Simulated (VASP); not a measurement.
# GaPH in VASP: notebook

The runs below take GaPH through single point, with PBE+D3(BJ).

Everything below comes from runs of VASP 6.6.1. Logs are shortened: lines on timing, memory, paths and dates and some standing lists are left out, and cuts for length are marked.

**1. The cell of the first run**

The cell holds a slab with vacuum, 3 atoms: a = 3.881 Å, b = 3.881 Å, c = 17.395 Å, α = 90.00°, β = 90.00°, γ = 120.00°.

The cell was built by a generator and needn't be a form met in nature.

**2. Single point, PBE+D3(BJ), collinear spin, typed start (H held 3.00 Å above the top plane over (0/6, 3/6) of the surface cell)**

File INCAR:

```
SYSTEM = GaPH
  PREC = Accurate
  ENCUT = 520
  EDIFF = 1E-7
  ISMEAR = 0
  SIGMA = 0.05
  LREAL = .False.
  LASPH = .True.
  NELM = 150
  ALGO = Fast
  ISIF = 2
  LWAVE = .False.
  LCHARG = .False.
  ISPIN = 2
  MAGMOM = 0 0 1
  LORBIT = 11
  LDIPOL = .True.
  IDIPOL = 3
  DIPOL = 0.5 0.5 0.303
  GGA = PE
  IVDW = 12
  NBANDS = 20
```

File KPOINTS:

```
Automatic mesh
0
Gamma
  9 9 1
  0 0 0
```

File POSCAR:

```
GaPH
1.0
    3.8810983029      0.0000000000      0.0000000000
   -1.9405491515      3.3611297249      0.0000000000
    0.0000000000      0.0000000000     17.3954031429
Ga P H
1 1 1
Direct
    0.3333333333      0.6666666667      0.2526761298
    0.6666666667      0.3333333333      0.2299458062
    0.3333333333      1.1666666667      0.4251354845
```

Potentials or basis: VASP PAW PBE potentials, release 64 (Ga_d, P, H).

Started as:

```sh
cat potpaw_PBE.64/Ga_d/POTCAR potpaw_PBE.64/P/POTCAR potpaw_PBE.64/H/POTCAR > POTCAR
mpirun -np 1 vasp_std > vasp.out
```

OUTCAR:

```text
SYSTEM = GaPH
   PREC = Accurate
   ENCUT = 520
   EDIFF = 1E-7
   ISMEAR = 0
   LREAL = .False.
   LASPH = .True.
   NELM = 150
   ISIF = 2
   ISPIN = 2
   LORBIT = 11
   GGA = PE
   IVDW = 12
 IVDW          = 12

 ion  position               nearest neighbor table
   1  0.333  0.667  0.253-   2 2.28   2 2.28   2 2.28
   2  0.667  0.333  0.230-   1 2.28   1 2.28   1 2.28
   3  0.333  0.167  0.425-

  LATTYP: Found a hexagonal cell.
 ALAT       =     3.8810983029
 C/A-ratio  =     4.4820825924

  Lattice vectors:

 A1 = (   3.8810983029,   0.0000000000,   0.0000000000)
 A2 = (  -1.9405491515,   3.3611297249,   0.0000000000)
 A3 = (   0.0000000000,   0.0000000000,  17.3954031429)

Analysis of symmetry for initial positions (statically):
=====================================================================
 Subroutine PRICEL returns:
 Original cell was already a primitive cell.

 Routine SETGRP: Setting up the symmetry group for a
 hexagonal supercell.

 Subroutine GETGRP returns: Found  2 space group operations
 (whereof  2 operations were pure point group operations)
 out of a pool of 24 trial point group operations.

The static configuration has the point symmetry C_1h.

Analysis of symmetry for dynamics (positions and initial velocities):
=====================================================================
 Subroutine PRICEL returns:
 Original cell was already a primitive cell.

 Routine SETGRP: Setting up the symmetry group for a
 hexagonal supercell.

 Subroutine GETGRP returns: Found  2 space group operations
 (whereof  2 operations were pure point group operations)
 out of a pool of 24 trial point group operations.

The dynamic configuration has the point symmetry C_1h.

Analysis of structural, dynamic, and magnetic symmetry:
=====================================================================
 Subroutine PRICEL returns:
 Original cell was already a primitive cell.

 Routine SETGRP: Setting up the symmetry group for a
 hexagonal supercell.

 Subroutine GETGRP returns: Found  2 space group operations
 (whereof  2 operations were pure point group operations)
 out of a pool of 24 trial point group operations.

The overall configuration has the point symmetry C_1h.

 Subroutine INISYM returns: Found  2 space group operations
 (whereof  2 operations are pure point group operations),
 and found     1 'primitive' translations

----------------------------------------------------------------------------------------

[... 128 lines left out ...]
  volume of cell :      226.92
 maximum number of plane-waves:      6141
 NGX is ok and might be reduce to    30
   NGX = 15   NGY = 15   NGZ = 65

 dipolmoment           0.000000      0.000000      0.000037 electrons x Angstroem

 number of electron      19.0000005 magnetization       1.0000001

 dipolmoment           0.000000      0.000000     -0.042100 electrons x Angstroem

 Free energy of the ion-electron system (eV)
  ---------------------------------------------------
  ext. energy  EPLUGINS =         0.00000000
  ---------------------------------------------------
  free energy    TOTEN  =        -9.38909795 eV

  energy without entropy =       -9.38909795  energy(sigma->0) =       -9.38909795

 E-fermi :  -3.3198     XC(G=0):  -2.8566

 val. band max:       -3.5575048626   @ k =   0.3333   0.3333   0.0000
 cond. band min:      -1.8808676938   @ k =   0.0000   0.0000   0.0000
 fundamental gap:      1.6766371688
 Fermi energy:        -3.3198158049

 spin component 1

 k-point     1 :       0.0000    0.0000    0.0000
  band No.  band energies     occupation
      1     -18.0930      1.00000
      2     -17.9595      1.00000
      3     -17.9593      1.00000
      4     -17.8985      1.00000
      5     -17.8985      1.00000
      6     -14.5968      1.00000
[... 541 lines left out ...]
     19       5.6100      0.00000
     20       6.0586      0.00000

 [... further k-points ...]

 spin component 2

 k-point     1 :       0.0000    0.0000    0.0000
  band No.  band energies     occupation
      1     -18.0923      1.00000
      2     -17.9592      1.00000
      3     -17.9589      1.00000
      4     -17.8988      1.00000
      5     -17.8982      1.00000
      6     -14.5787      1.00000
[... 541 lines left out ...]
     19       6.1585      0.00000
     20       6.5012      0.00000

 [... further k-points ...]

------------------------ aborting loop because EDIFF is reached ----------------------------------------

 vacuum level on the upper side and lower side of the slab       (xc-potential included)        -0.362         0.203

 Edisp (eV)   -0.30384

 E8    (eV) :    -0.1294

  FORCE on cell =-STRESS in cart. coord.  units (eV):
  Direction    XX          YY          ZZ          XY          YZ          ZX
  --------------------------------------------------------------------------------------
  -------------------------------------------------------------------------------------
  Total      -0.06805    -0.07578    -0.14670     0.00669    -0.01490    -0.02581
  in kB      -0.48046    -0.53502    -1.03576     0.04725    -0.10520    -0.18222
  external pressure =       -0.68 kB  Pullay stress =        0.00 kB

 VOLUME and BASIS-vectors are now :
 -----------------------------------------------------------------------------
  energy-cutoff  :      520.00
  volume of cell :      226.92
      direct lattice vectors                 reciprocal lattice vectors
     3.881098303  0.000000000  0.000000000     0.257659024  0.148759507  0.000000000
    -1.940549151  3.361129725  0.000000000     0.000000000  0.297519014  0.000000000
     0.000000000  0.000000000 17.395403143     0.000000000  0.000000000  0.057486452

 POSITION                                       TOTAL-FORCE (eV/Angst)
 -----------------------------------------------------------------------------------
     -0.00000      2.24075      4.39540        -0.006318     -0.003648      0.052347
      1.94055      1.12038      4.00000         0.013143      0.007588     -0.008164
      0.97027      0.56019      7.39540        -0.006825     -0.003940     -0.044183
 -----------------------------------------------------------------------------------
    total drift:                                0.000019      0.000009     -0.001658

  FREE ENERGIE OF THE ION-ELECTRON SYSTEM (eV)
  ---------------------------------------------------
  free  energy   TOTEN  =        -9.6929336198 eV

  energy  without entropy=       -9.6929336198  energy(sigma->0) =       -9.69293362

 vacuum level on the upper side and lower side of the slab         1.514         2.110

 total charge

# of ion       s       p       d       tot
------------------------------------------
    1        0.905   0.794   9.996  11.696
    2        1.029   1.504   0.000   2.533
    3        0.380   0.000   0.000   0.380
--------------------------------------------------
tot          2.315   2.299   9.996  14.610

 magnetization (x)

# of ion       s       p       d       tot
------------------------------------------
    1        0.001  -0.003   0.001  -0.001
    2        0.001   0.019   0.000   0.020
    3        0.375   0.000   0.000   0.375
--------------------------------------------------
tot          0.376   0.017   0.001   0.394
```

stdout:

```text
POSCAR found type information on POSCAR GaP H
 POSCAR found :  3 types and       3 ions
 scaLAPACK will be used
 LDA part: xc-table for (Slater+PW92), standard interpolation
 POSCAR, INCAR and KPOINTS ok, starting setup
 FFT: planning ... GRIDC
 FFT: planning ... GRID_SOFT
 FFT: planning ... GRID
 WAVECAR not read
 entering main loop
```

Wall time 5.2 min (1 thread of AMD EPYC 9R45 (Zen 5), shared host); peak memory 0.54 GiB.

Results:

```
Free energy                                           : -9.6929 eV
Largest force                                         : 0.053 eV/Å
Band gap on the k mesh                                : 1.68 eV, indirect (least direct gap 2.10 eV)
Net moment                                            : 1.00 μB per cell
Site moments                                          : Ga -0.00; P +0.02; H +0.38 μB
Valence electrons inside the program's atomic spheres : Ga 11.70; P 2.53; H 0.38
Dispersion energy per atom                            : -0.101 eV
```

Forces on the atoms (eV/Å):
```
Ga  -0.006 -0.004  0.052
P    0.013  0.008 -0.008
H   -0.007 -0.004 -0.044
```

**3. Single point, PBE+D3(BJ), collinear spin, typed start (H held 3.00 Å above the top plane over (2/6, 1/6) of the surface cell)**

File INCAR:

```
SYSTEM = GaPH
ALGO = Fast ; DIPOL = 0.5 0.5 0.303
EDIFF = 1E-6 ; ENCUT = 520
GGA = PE ; IDIPOL = 3
ISIF = 2 ; ISMEAR = 0
ISPIN = 2 ; IVDW = 12
LASPH = .True. ; LCHARG = .True.
LDIPOL = .True. ; LELF = .True.
LORBIT = 11 ; LREAL = .False.
LVACPOTAV = .True. ; LVHAR = .True.
LWAVE = .False. ; MAGMOM = 0 0 1
NBANDS = 20 ; NELM = 150
PREC = Accurate ; SIGMA = 0.05
```

File KPOINTS:

```
k-points
0
Gamma
  9 9 1
  0 0 0
```

POSCAR: that of step 2 with these lines changed.

```diff
@@ -10,2 +10,2 @@
     0.6666666667      0.3333333333      0.2299458062
-    0.3333333333      1.1666666667      0.4251354845
+    0.6666666667      0.8333333333      0.4251354845
```

Potentials or basis: VASP PAW PBE potentials, release 64 (Ga_d, P, H).

Started as:

```sh
cat potpaw_PBE.64/Ga_d/POTCAR potpaw_PBE.64/P/POTCAR potpaw_PBE.64/H/POTCAR > POTCAR
mpirun -np 1 vasp_std > vasp.out
```

OUTCAR:

```text
SYSTEM = GaPH
   EDIFF = 1E-6
   ENCUT = 520
   GGA = PE
   ISIF = 2
   ISMEAR = 0
   ISPIN = 2
   IVDW = 12
   LASPH = .True.
   LORBIT = 11
   LREAL = .False.
   NELM = 150
   PREC = Accurate
 IVDW          = 12

 ion  position               nearest neighbor table
   1  0.333  0.667  0.253-   2 2.28   2 2.28   2 2.28
   2  0.667  0.333  0.230-   1 2.28   1 2.28   1 2.28
   3  0.667  0.833  0.425-

  LATTYP: Found a hexagonal cell.
 ALAT       =     3.8810983029
 C/A-ratio  =     4.4820825924

  Lattice vectors:

 A1 = (   3.8810983029,   0.0000000000,   0.0000000000)
 A2 = (  -1.9405491515,   3.3611297249,   0.0000000000)
 A3 = (   0.0000000000,   0.0000000000,  17.3954031429)

Analysis of symmetry for initial positions (statically):
=====================================================================
 Subroutine PRICEL returns:
 Original cell was already a primitive cell.

 Routine SETGRP: Setting up the symmetry group for a
 hexagonal supercell.

 Subroutine GETGRP returns: Found  2 space group operations
 (whereof  2 operations were pure point group operations)
 out of a pool of 24 trial point group operations.

The static configuration has the point symmetry C_1h.

Analysis of symmetry for dynamics (positions and initial velocities):
=====================================================================
 Subroutine PRICEL returns:
 Original cell was already a primitive cell.

 Routine SETGRP: Setting up the symmetry group for a
 hexagonal supercell.

 Subroutine GETGRP returns: Found  2 space group operations
 (whereof  2 operations were pure point group operations)
 out of a pool of 24 trial point group operations.

The dynamic configuration has the point symmetry C_1h.

Analysis of structural, dynamic, and magnetic symmetry:
=====================================================================
 Subroutine PRICEL returns:
 Original cell was already a primitive cell.

 Routine SETGRP: Setting up the symmetry group for a
 hexagonal supercell.

 Subroutine GETGRP returns: Found  2 space group operations
 (whereof  2 operations were pure point group operations)
 out of a pool of 24 trial point group operations.

The overall configuration has the point symmetry C_1h.

 Subroutine INISYM returns: Found  2 space group operations
 (whereof  2 operations are pure point group operations),
 and found     1 'primitive' translations

----------------------------------------------------------------------------------------

                                     Primitive cell

  volume of cell :     226.9209

  direct lattice vectors                    reciprocal lattice vectors
     3.881098303  0.000000000  0.000000000     0.257659024  0.148759507  0.000000000
    -1.940549151  3.361129725  0.000000000     0.000000000  0.297519014  0.000000000
     0.000000000  0.000000000 17.395403143     0.000000000  0.000000000  0.057486452

  length of vectors
     3.881098303  3.881098303 17.395403143     0.297519014  0.297519014  0.057486452

  position of ions in fractional coordinates (direct lattice)
     0.333333333  0.666666667  0.252676130
     0.666666667  0.333333333  0.229945806
[... 77 lines left out ...]
   NELM   =    150;   NELMIN=  2; NELMDL= -5     # of ELM steps
   EDIFF  = 0.1E-05   stopping-criterion for ELM
   LREAL  =      F    real-space projection
   EDIFFG = 0.1E-04   stopping-criterion for IOM
   NSW    =      0    number of steps for IOM
   IBRION =     -1    ionic relax: 0-MD 1-quasi-New 2-CG
   NFREE  =      0    steps in history (QN), initial steepest desc. (CG)
   ISIF   =      2    stress and relaxation
   ISYM   =      2    0-nonsym 1-usesym 2-fastsym
   POTIM  = 0.5000    time-step for ionic-motion
   TEBEG  =    0.0;   TEEND  =   0.0 temperature during run
   PSTRESS=    0.0 pullay stress
   NELECT =      19.0000    total number of electrons
   NUPDOWN=      -1.0000    fix difference up-down
   EMIN   =  10.00;   EMAX   =-10.00  energy-range for DOS
   EFERMI =   0.00;   METHOD = LEGACY
   ISMEAR =     0;   SIGMA  =   0.05  broadening in eV -4-tet -1-fermi 0-gaus
   EFERMI_NEDOS =   21; number of points for ismear=-14 and -15
   IALGO  =     68    algorithm
   IMIX   =      4    mixing-type and parameters
     AMIX     =   0.40;   BMIX     =  1.00
     AMIX_MAG =   1.60;   BMIX_MAG =  1.00
  volume/ion in A,a.u.               =      75.64       510.45
  Fermi-wavevector in a.u.,A,eV,Ry     =   0.716200  1.353423  6.979013  0.512943
  Thomas-Fermi vector in A             =   1.804559
   LORBIT       =     11    0 simple, 1 ext, 2 COOP (PROOUT), +10 PAW based schemes
   GGA     = PE    functional components
   LHFCALC =     F    Hartree Fock is set to
   AEXX    =    0.0000 exact exchange contribution
   IVDW    =    12    specifies the selected vdW correction
   LEPSILON=     F    determine dielectric tensor
   LRPA    =     F    only Hartree local field effects (RPA)
 spin polarized calculation
 RMM-DIIS sequential band-by-band and
 Gauss-broadening in eV      SIGMA  =   0.05
  energy-cutoff  :      520.00
  volume of cell :      226.92
 maximum number of plane-waves:      6141
 NGX is ok and might be reduce to    30
   NGX = 15   NGY = 15   NGZ = 65

 dipolmoment           0.000000      0.000000      0.000037 electrons x Angstroem

 number of electron      19.0000005 magnetization       1.0000001

 dipolmoment           0.000000      0.000000     -0.051054 electrons x Angstroem

 Free energy of the ion-electron system (eV)
  ---------------------------------------------------
  ext. energy  EPLUGINS =         0.00000000
  ---------------------------------------------------
  free energy    TOTEN  =        -9.39949214 eV

  energy without entropy =       -9.39949214  energy(sigma->0) =       -9.39949214

 E-fermi :  -3.2641     XC(G=0):  -2.8636

 val. band max:       -3.4917342773   @ k =   0.3333   0.3333   0.0000
 cond. band min:      -1.9081835692   @ k =   0.0000   0.0000   0.0000
 fundamental gap:      1.5835507081
 Fermi energy:        -3.2640574893

 spin component 1

 k-point     1 :       0.0000    0.0000    0.0000
  band No.  band energies     occupation
      1     -18.0380      1.00000
      2     -17.9057      1.00000
      3     -17.9050      1.00000
      4     -17.8443      1.00000
      5     -17.8436      1.00000
      6     -14.5468      1.00000
[... 541 lines left out ...]
     19       5.6030      0.00000
     20       6.1121      0.00000

 [... further k-points ...]

 spin component 2

 k-point     1 :       0.0000    0.0000    0.0000
  band No.  band energies     occupation
      1     -18.0375      1.00000
      2     -17.9053      1.00000
      3     -17.9052      1.00000
      4     -17.8444      1.00000
      5     -17.8443      1.00000
      6     -14.5259      1.00000
[... 541 lines left out ...]
     19       6.2255      0.00000
     20       6.5538      0.00000

 [... further k-points ...]

------------------------ aborting loop because EDIFF is reached ----------------------------------------

 Edisp (eV)   -0.30314

 E8    (eV) :    -0.1290

  FORCE on cell =-STRESS in cart. coord.  units (eV):
  Direction    XX          YY          ZZ          XY          YZ          ZX
  --------------------------------------------------------------------------------------
  -------------------------------------------------------------------------------------
  Total      -0.07483    -0.05198    -0.23011    -0.01979    -0.02235    -0.03871
  in kB      -0.52833    -0.36701    -1.62469    -0.13971    -0.15780    -0.27332
  external pressure =       -0.84 kB  Pullay stress =        0.00 kB

 VOLUME and BASIS-vectors are now :
 -----------------------------------------------------------------------------
  energy-cutoff  :      520.00
  volume of cell :      226.92
      direct lattice vectors                 reciprocal lattice vectors
     3.881098303  0.000000000  0.000000000     0.257659024  0.148759507  0.000000000
    -1.940549151  3.361129725  0.000000000     0.000000000  0.297519014  0.000000000
     0.000000000  0.000000000 17.395403143     0.000000000  0.000000000  0.057486452

 POSITION                                       TOTAL-FORCE (eV/Angst)
 -----------------------------------------------------------------------------------
     -0.00000      2.24075      4.39540         0.012365      0.007139      0.080293
      1.94055      1.12038      4.00000         0.000525      0.000303     -0.008267
      0.97027      2.80094      7.39540        -0.012890     -0.007442     -0.072026
 -----------------------------------------------------------------------------------
    total drift:                                0.000018      0.000009     -0.001488

  FREE ENERGIE OF THE ION-ELECTRON SYSTEM (eV)
  ---------------------------------------------------
  free  energy   TOTEN  =        -9.7026341729 eV

  energy  without entropy=       -9.7026341729  energy(sigma->0) =       -9.70263417

 vacuum level on the upper side and lower side of the slab         1.514         2.222

 total charge

# of ion       s       p       d       tot
------------------------------------------
    1        0.905   0.795   9.997  11.696
    2        1.029   1.504   0.000   2.533
    3        0.379   0.000   0.000   0.379
--------------------------------------------------
tot          2.313   2.300   9.997  14.609

 magnetization (x)

# of ion       s       p       d       tot
------------------------------------------
    1        0.000  -0.005   0.002  -0.004
    2        0.001   0.023   0.000   0.024
    3        0.374   0.000   0.000   0.374
--------------------------------------------------
tot          0.374   0.018   0.002   0.393
```

Run time: 4.8 min. Hardware: 1 thread of AMD EPYC 9R45 (Zen 5), shared host; peak memory 0.53 GiB.

What came out:

```yaml
Free_energy: -9.7026 eV
Largest_force: 0.082 eV/Å
Band_gap_on_the_k_mesh: 1.58 eV, indirect (least direct gap 1.93 eV)
Net_moment: 1.00 μB per cell
Site_moments: Ga -0.00; P +0.02; H +0.37 μB
Valence_electrons_inside_the_program's_atomic_spheres: Ga 11.70; P 2.53; H 0.38
Dispersion_energy_per_atom: -0.101 eV
Ionisation_potential_of_the_upper_face: 5.01 eV
```

Forces in eV/Å, atoms in the order of the input:
```
Ga   0.012  0.007  0.080
P    0.001  0.000 -0.008
H   -0.013 -0.007 -0.072
```

Levels at points of the mesh, in eV from the valence-band top:
Spin up:
```tsv
k point	band 6	band 7	band 8	band 9	band 10	band 11	band 12	band 13	band 14	band 15
(0.00, 0.00, 0.00)	-11.06	-3.37	-1.94	-0.45	-0.45	1.76	4.44	4.79	4.87	4.90
```
Spin down:
| k point | band 6 | band 7 | band 8 | band 9 | band 10 | band 11 | band 12 | band 13 |
| --- | --- | --- | --- | --- | --- | --- | --- | --- |
| (0.00, 0.00, 0.00) | -11.03 | -2.38 | -0.44 | -0.44 | 1.58 | 2.08 | 4.86 | 4.87 |
